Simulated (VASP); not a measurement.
# InPd: Hubbard U by linear response

InPd, Pm-3m (no. 221), 16 atoms in the cell. LDA, linear-response Hubbard U; PAW potentials Pd, In_d (LDA set).

Shifted element: Pd; Shifted shell (l): 2; Cell repeated: 2 × 2 × 2; Shifts (eV): -0.2, -0.15, -0.1, -0.05, 0.05, 0.1, 0.15, 0.2.

## Input

INCAR.step1:
```
SYSTEM = InPd
ALGO = Normal
AMIX = 0.2
AMIX_MAG = 0.8
BMIX = 1E-4
BMIX_MAG = 1E-4
EDIFF = 1E-7
ENCUT = 450
GGA = CA
ISMEAR = 1
ISPIN = 2
LASPH = .True.
LCHARG = .True.
LMAXMIX = 4
LORBIT = 11
LREAL = .False.
LWAVE = .True.
MAGMOM = 0 0 0 0 0 0 0 0 0 0 0 0 0 0 0 0
NELM = 200
PREC = Accurate
SIGMA = 0.1
VOSKOWN = 1
```

INCAR.step2, as INCAR.step1 but for:
```
- LCHARG = .True.
- LWAVE = .True.
+ ICHARG = 11
+ ISTART = 1
+ LCHARG = .False.
+ LDAU = .True.
+ LDAUJ = -0.2 0 0
+ LDAUL = 2 -1 -1
+ LDAUPRINT = 1
+ LDAUTYPE = 3
+ LDAUU = -0.2 0 0
+ LWAVE = .False.
```

INCAR.step3, as INCAR.step2 but for:
```
- ICHARG = 11
+ ICHARG = 1
```

INCAR.step4, as INCAR.step3 but for:
```
- ICHARG = 1
- LDAUJ = -0.2 0 0
- LDAUU = -0.2 0 0
+ ICHARG = 11
+ LDAUJ = -0.15 0 0
+ LDAUU = -0.15 0 0
```

INCAR.step5, as INCAR.step4 but for:
```
- ICHARG = 11
+ ICHARG = 1
```

INCAR.step6, as INCAR.step5 but for:
```
- ICHARG = 1
- LDAUJ = -0.15 0 0
- LDAUU = -0.15 0 0
+ ICHARG = 11
+ LDAUJ = -0.1 0 0
+ LDAUU = -0.1 0 0
```

INCAR.step7, as INCAR.step6 but for:
```
- ICHARG = 11
+ ICHARG = 1
```

INCAR.step8, as INCAR.step7 but for:
```
- ICHARG = 1
- LDAUJ = -0.1 0 0
- LDAUU = -0.1 0 0
+ ICHARG = 11
+ LDAUJ = -0.05 0 0
+ LDAUU = -0.05 0 0
```

INCAR.step9, as INCAR.step8 but for:
```
- ICHARG = 11
+ ICHARG = 1
```

INCAR.step10, as INCAR.step9 but for:
```
- ICHARG = 1
- LDAUJ = -0.05 0 0
- LDAUU = -0.05 0 0
+ ICHARG = 11
+ LDAUJ = 0.05 0 0
+ LDAUU = 0.05 0 0
```

INCAR.step11, as INCAR.step10 but for:
```
- ICHARG = 11
+ ICHARG = 1
```

INCAR.step12, as INCAR.step11 but for:
```
- ICHARG = 1
- LDAUJ = 0.05 0 0
- LDAUU = 0.05 0 0
+ ICHARG = 11
+ LDAUJ = 0.1 0 0
+ LDAUU = 0.1 0 0
```

INCAR.step13, as INCAR.step12 but for:
```
- ICHARG = 11
+ ICHARG = 1
```

INCAR.step14, as INCAR.step13 but for:
```
- ICHARG = 1
- LDAUJ = 0.1 0 0
- LDAUU = 0.1 0 0
+ ICHARG = 11
+ LDAUJ = 0.15 0 0
+ LDAUU = 0.15 0 0
```

INCAR.step15, as INCAR.step14 but for:
```
- ICHARG = 11
+ ICHARG = 1
```

INCAR.step16, as INCAR.step15 but for:
```
- ICHARG = 1
- LDAUJ = 0.15 0 0
- LDAUU = 0.15 0 0
+ ICHARG = 11
+ LDAUJ = 0.2 0 0
+ LDAUU = 0.2 0 0
```

INCAR.step17, as INCAR.step16 but for:
```
- ICHARG = 11
+ ICHARG = 1
```

KPOINTS:
```
k-points
0
Gamma
  4 4 4
```

POSCAR:
```
InPd
1.0
    6.5437695600      0.0000000000      0.0000000000
    0.0000000000      6.5437695600      0.0000000000
    0.0000000000      0.0000000000      6.5437695600
Pd Pd In
1 7 8
Direct
    0.2500000000      0.2500000000      0.2500000000
    0.2500000000      0.2500000000      0.7500000000
    0.2500000000      0.7500000000      0.2500000000
    0.2500000000      0.7500000000      0.7500000000
    0.7500000000      0.2500000000      0.2500000000
    0.7500000000      0.2500000000      0.7500000000
    0.7500000000      0.7500000000      0.2500000000
    0.7500000000      0.7500000000      0.7500000000
    0.0000000000      0.0000000000      0.0000000000
    0.0000000000      0.0000000000      0.5000000000
    0.0000000000      0.5000000000      0.0000000000
    0.0000000000      0.5000000000      0.5000000000
    0.5000000000      0.0000000000      0.0000000000
    0.5000000000      0.0000000000      0.5000000000
    0.5000000000      0.5000000000      0.0000000000
    0.5000000000      0.5000000000      0.5000000000
```

Commands (each step's output is kept before the next begins):
```
cat potpaw_LDA.64/Pd/POTCAR potpaw_LDA.64/Pd/POTCAR potpaw_LDA.64/In_d/POTCAR > POTCAR
cp INCAR.step1 INCAR
mpirun -np 4 vasp_std > vasp.out
cp CHGCAR CHGCAR.0
cp WAVECAR WAVECAR.0
cp INCAR.step2 INCAR
mpirun -np 4 vasp_std > vasp.out
cp CHGCAR.0 CHGCAR
cp WAVECAR.0 WAVECAR
cp INCAR.step3 INCAR
mpirun -np 4 vasp_std > vasp.out
cp CHGCAR.0 CHGCAR
cp WAVECAR.0 WAVECAR
cp INCAR.step4 INCAR
mpirun -np 4 vasp_std > vasp.out
cp CHGCAR.0 CHGCAR
cp WAVECAR.0 WAVECAR
cp INCAR.step5 INCAR
mpirun -np 4 vasp_std > vasp.out
cp CHGCAR.0 CHGCAR
cp WAVECAR.0 WAVECAR
cp INCAR.step6 INCAR
mpirun -np 4 vasp_std > vasp.out
cp CHGCAR.0 CHGCAR
cp WAVECAR.0 WAVECAR
cp INCAR.step7 INCAR
mpirun -np 4 vasp_std > vasp.out
cp CHGCAR.0 CHGCAR
cp WAVECAR.0 WAVECAR
cp INCAR.step8 INCAR
mpirun -np 4 vasp_std > vasp.out
cp CHGCAR.0 CHGCAR
cp WAVECAR.0 WAVECAR
cp INCAR.step9 INCAR
mpirun -np 4 vasp_std > vasp.out
cp CHGCAR.0 CHGCAR
cp WAVECAR.0 WAVECAR
cp INCAR.step10 INCAR
mpirun -np 4 vasp_std > vasp.out
cp CHGCAR.0 CHGCAR
cp WAVECAR.0 WAVECAR
cp INCAR.step11 INCAR
mpirun -np 4 vasp_std > vasp.out
cp CHGCAR.0 CHGCAR
cp WAVECAR.0 WAVECAR
cp INCAR.step12 INCAR
mpirun -np 4 vasp_std > vasp.out
cp CHGCAR.0 CHGCAR
cp WAVECAR.0 WAVECAR
cp INCAR.step13 INCAR
mpirun -np 4 vasp_std > vasp.out
cp CHGCAR.0 CHGCAR
cp WAVECAR.0 WAVECAR
cp INCAR.step14 INCAR
mpirun -np 4 vasp_std > vasp.out
cp CHGCAR.0 CHGCAR
cp WAVECAR.0 WAVECAR
cp INCAR.step15 INCAR
mpirun -np 4 vasp_std > vasp.out
cp CHGCAR.0 CHGCAR
cp WAVECAR.0 WAVECAR
cp INCAR.step16 INCAR
mpirun -np 4 vasp_std > vasp.out
cp CHGCAR.0 CHGCAR
cp WAVECAR.0 WAVECAR
cp INCAR.step17 INCAR
mpirun -np 4 vasp_std > vasp.out
```

## Result

- U (eV): 1.8
- Bare response (electrons/eV): 0.460
- Relaxed response (electrons/eV): 0.250

Electrons in the shifted shell, density kept fixed:

| Shift (eV) | Electrons |
|---|---|
| -0.20 | 8.548 |
| -0.15 | 8.573 |
| -0.10 | 8.597 |
| -0.05 | 8.620 |
| 0.00 | 8.644 |
| 0.05 | 8.666 |
| 0.10 | 8.689 |
| 0.15 | 8.711 |
| 0.20 | 8.732 |

Electrons in the shifted shell, density relaxed:

| Shift (eV) | Electrons |
|---|---|
| -0.20 | 8.594 |
| -0.15 | 8.606 |
| -0.10 | 8.619 |
| -0.05 | 8.631 |
| 0.00 | 8.644 |
| 0.05 | 8.656 |
| 0.10 | 8.669 |
| 0.15 | 8.681 |
| 0.20 | 8.694 |

Limits: The slopes are limited by the printed digits (0.001 electrons) and by how far each density was converged; images of the shifted atom lie 6.5 Å apart, and larger cells weren't run.

VASP 6.6.1 took 2746 s on 4 cores (Intel Xeon Platinum 8259CL @ 2.50GHz (Skylake/Cascade Lake)), a shared host.
